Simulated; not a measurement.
A relaxed cell of Sn₃GeO₄ is given with its symmetry left out. The cell was found from a structure generator's guess, not taken from experiment.

These are results of an electronic-structure code, DFT PBE, scalar-relativistic, plane waves, PAW, not measurements. Cutoff 420 eV, Γ-centred mesh, Gaussian smearing, no spin polarisation.

```yaml
crystal:
  lattice:
    - [5.38189, 0.00000, 0.00000]
    - [0.00000, 5.38189, 0.00000]
    - [0.00000, 0.00000, 4.96706]
  atoms:
    - { symbol: Sn, position: [0.00000, 0.00000, 0.24322] }
    - { symbol: Sn, position: [0.00000, 0.50000, 0.76694] }
    - { symbol: Sn, position: [0.50000, 0.00000, 0.76694] }
    - { symbol: Ge, position: [0.50000, 0.50000, 0.20142] }
    - { symbol: O, position: [0.74533, 0.25467, 0.00537] }
    - { symbol: O, position: [0.25467, 0.74533, 0.00537] }
    - { symbol: O, position: [0.74533, 0.74533, 0.00537] }
    - { symbol: O, position: [0.25467, 0.25467, 0.00537] }
```

The zero of energy is the elements' standard structures at the same level (O₂ as a molecule); no fitted shifts are applied. The references include grey tin.

Question: Find its symmetry and describe it.

Answer: P4mm (No. 99). Conventional cell: a = 5.382 Å, c = 4.967 Å. Sn on a site of symmetry 4mm is surrounded by 4 O at 2.27 Å; around Sn on a site of symmetry 2mm lie 4 O at 2.24 Å; around Ge lie 4 O at 2.11 Å; O has 1 Ge at 2.11 Å, 3 Sn at 2.24–2.27 Å and 4 O at 2.64–2.74 Å.

Question: What is its formation energy per atom?

Answer: −1.203 eV/atom. Whether it is stable depends on the other phases of the system, which aren't compared here.

Question: Is it a metal?

Answer: No, the gap on the 6×6×6 mesh is 0.72 eV.

The last run used a 6×6×6 mesh for its 8-atom cell and Gaussian smearing of 0.02 eV. Weakly bound directions are ill-defined at this level, which has no dispersion term. Kohn–Sham gaps at this level usually fall short of measured ones. Symmetry constrained the relaxation, so the result can be a saddle point.

Wall time of the runs with 8 atoms in the input, where recorded: PBE single point, 28 s; PBE cell relaxation (2 runs), 2.5 to 5.2 min each. They ran on one thread of Intel Xeon at 2.5 GHz (Skylake/Cascade Lake). Launch command: `dft run input.yaml --threads 1 --pin off --max-ram 2560MiB --backend cpu --events-out ev --progress --plain --runs-dir out`. The times give a sense of scale, and aren't a controlled comparison. The hosts were shared with other jobs. The program was a development build.
